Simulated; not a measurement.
SrGeO3 in the cubic perovskite structure, relaxed with r2SCAN. The symmetry is Pm-3m (No. 221, cubic); a = 3.803 Å in the conventional setting, 11.00 Å³ an atom. Around Sr lie 12 O at 2.69 Å; around Ge lie 6 O at 1.90 Å; around O lie 2 Ge at 1.90 Å and 4 Sr at 2.69 Å.

The axes x, y and z are those of this cell:
```yaml
crystal:
  lattice:
    - [3.80282, 0.00000, 0.00000]
    - [0.00000, 3.80282, 0.00000]
    - [0.00000, 0.00000, 3.80282]
  atoms:
    - { symbol: Sr, position: [0.00000, 0.00000, 0.00000] }
    - { symbol: Ge, position: [0.50000, 0.50000, 0.50000] }
    - { symbol: O, position: [0.50000, 0.50000, 0.00000] }
    - { symbol: O, position: [0.50000, 0.00000, 0.50000] }
    - { symbol: O, position: [0.00000, 0.50000, 0.50000] }
```

Unstrained: PBE gives an indirect gap of 0.302 eV, from R to Γ; the least direct gap is 1.066 eV at Γ. With r2SCAN the valence top lies at R and the conduction bottom at Γ, 0.952 eV higher; the smallest vertical gap, at Γ, is 1.712 eV. The HSE06 gap is indirect, 2.014 eV (R to Γ), below the direct gap of 2.737 eV at Γ. Meshes: PBE 6×6×6, r2SCAN 6×6×6, HSE06 4×4×4. Strains are changes of length per length. After each strain the atoms were relaxed again with r2SCAN within the symmetry that the strain leaves, so tilts or polar shifts that break it weren't tested; points keep the names that they have in the unstrained zone. No spin polarisation. The prototype was imposed, so other structures may be more stable.

(1) One strain changed the r2SCAN stress by xx +1.86, yy +1.86, zz -0.01 GPa (compression positive) and the gap by +0.066 eV (PBE), +0.070 eV (r2SCAN), +0.077 eV (HSE06). Which kind of strain was it, and roughly how large?

(2) Apply uniaxial -1.0 % along x, other directions held. How far does the gap move, against the unstrained cell?

(3) Apply epitaxial +2.5 % in the xy plane, free normal strain -1.71 %. How far does the gap move, against the unstrained cell?

(4) Estimate what uniaxial -3.0 % along z, other directions held does to the gap.

## Answers

(1) Epitaxial -0.5 % in the xy plane, free normal strain +0.38 %. The pattern of the stress gives the kind; the size needs the stiffness, so it is an estimate.

(2) PBE: the gap goes from 0.302 to 0.423 eV (+0.121 eV). r2SCAN: the gap goes from 0.952 to 1.080 eV (+0.128 eV). HSE06: the gap goes from 2.014 to 2.152 eV (+0.138 eV). The r2SCAN energy rises by 1.2 meV an atom.

(3) PBE: gap 0.30 before, none (overlap 0.07) after (eV); it has closed. r2SCAN: the gap goes from 0.952 to 0.535 eV (-0.417 eV). HSE06: the gap goes from 2.014 to 1.574 eV (-0.440 eV). The r2SCAN energy rises by 14.3 meV an atom.

(4) PBE: the gap goes from 0.302 to 0.684 eV (+0.382 eV). r2SCAN: the gap goes from 0.952 to 1.356 eV (+0.404 eV). HSE06: the gap goes from 2.014 to 2.447 eV (+0.433 eV). The r2SCAN energy rises by 11.4 meV an atom.

Spin-orbit coupling is left out.

The meshes of the hybrids are coarse, so their gaps aren't converged to the digits shown.

Wall times with 5 atoms in the input: PBE single point (5 runs), 2 to 3.4 s each; r2SCAN single point (5 runs), 4.1 to 6.9 s each; HSE06 single point (5 runs), 41 to 48 s each. They ran on 4 threads of AMD EPYC (Zen 3). Launch command: `dft run input.yaml --threads 4 --pin off --max-ram 4608MiB --backend cpu --events-out ev --progress --plain --runs-dir out`. The times give a sense of scale, and aren't a controlled comparison. The hosts were shared, so the times are rough. The program was a development build.
